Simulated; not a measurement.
The calculation used an electronic-structure code, DFT PBE, scalar-relativistic, plane waves, PAW. All cells share a 420 eV cutoff and Γ-centred k meshes spaced about 0.3 Å⁻¹ or finer (0.25 for metals, 2π included). Collinear spin in cells that started with moments and kept them past the coarse steps, no spin elsewhere.

All energies are static (0 K, no zero-point motion). All come from trial cells, and lower structures may exist.

**Question.** Order these relaxed structures of Na4AgS3 by energy, lowest first, with the energy over the lowest of them.
A.

```
CELL_PARAMETERS angstrom
5.29358 0.00000 0.00000
0.00000 5.29358 0.00000
0.00000 0.00000 6.65763
ATOMIC_POSITIONS crystal
Na 0.50000 0.00000 0.22682
Na 0.00000 0.50000 0.77318
Na 0.50000 0.00000 0.77318
Na 0.00000 0.50000 0.22682
Ag 0.50000 0.50000 0.50000
S 0.00000 0.00000 0.34037
S 0.00000 0.00000 0.65963
S 0.50000 0.50000 0.00000
```

B.

```
CELL_PARAMETERS angstrom
4.99239 0.00000 0.00000
0.00000 4.99239 0.00000
0.00000 0.00000 9.97148
ATOMIC_POSITIONS crystal
Na 0.50000 0.00000 0.16212
Na 0.00000 0.50000 0.83788
Na 0.00000 0.50000 0.16212
Na 0.50000 0.00000 0.83788
Ag 0.50000 0.50000 0.50000
S 0.50000 0.50000 0.73084
S 0.50000 0.50000 0.26916
S 0.00000 0.00000 0.00000
```

C.

```
CELL_PARAMETERS angstrom
3.53499 0.00000 0.00000
0.00000 4.47452 0.00000
0.00000 0.00000 12.53089
ATOMIC_POSITIONS crystal
Na 0.50000 0.50000 0.09287
Na 0.00000 0.50000 0.66264
Na 0.00000 0.00000 0.34378
Na 0.50000 0.00000 0.90746
Ag 0.50000 0.50000 0.46357
S 0.00000 0.50000 0.87001
S 0.00000 0.00000 0.13643
S 0.50000 0.00000 0.52324
```

D.

```
CELL_PARAMETERS angstrom
2.27882 1.31568 9.43152
-2.27882 1.31568 9.43152
0.00000 -2.63136 9.43152
ATOMIC_POSITIONS crystal
Na 0.13250 0.13250 0.13250
Na 0.60176 0.60176 0.60176
Na 0.86750 0.86750 0.86750
Na 0.39824 0.39824 0.39824
Ag 0.00000 0.00000 0.00000
S 0.71099 0.71099 0.71099
S 0.28901 0.28901 0.28901
S 0.50000 0.50000 0.50000
```

**Answer.** B (0 meV/atom), D (41 meV/atom), C (109 meV/atom), A (142 meV/atom). Forms: B P4/mmm, no spin; D R-3m, moments up to 0.3 μB; C Pmm2, no spin; A P4/mmm, no spin. Counting S atoms around Ag and Na (those within 1.25 times the shortest such distance or 1.15 times the sum of covalent radii; a plus sign parts nearer from farther groups; the shortest distance is added where it exceeds 1.18 times the sum of covalent radii; a slash parts the counts of unlike sites): B has Na 2+2, Ag 2; D has Na 3/5, Ag 6; C has Na 1/1+2/4+2, Ag 2; A has Na 2+2, Ag 2+8 from 3.3 Å. A holds S–S pairs (shortest 2.13 Å) (bonds between like non-metal atoms; other contacts aren't counted).

In P4/mmm at 31.1 Å³/atom, Pmm2, P4/mmm at 23.3 Å³/atom an odd number of electrons in the primitive cell allows no gap without spin; a larger cell or a magnetic state could open one. A magnetic state wasn't ruled out in cells without spin, among them P4/mmm at 31.1 Å³/atom. Another magnetic order may lie lower. Cells relaxed within their symmetry can be saddle points. Some structure types and database cells were kept out of the candidates from the start, so a known form may be missing.

Run times: 8 of the runs behind this (PBE cell relaxation; inputs of 8 atoms) needed 62 s to 26 min of wall time each (median 4.4 min), on one thread of Arm Neoverse N1. Launch command: `dft run input.yaml --threads 1 --pin off --max-ram 2560MiB --backend cpu --events-out ev --progress --plain --runs-dir out`. The hosts were shared, so the times are rough. The program was a development build.
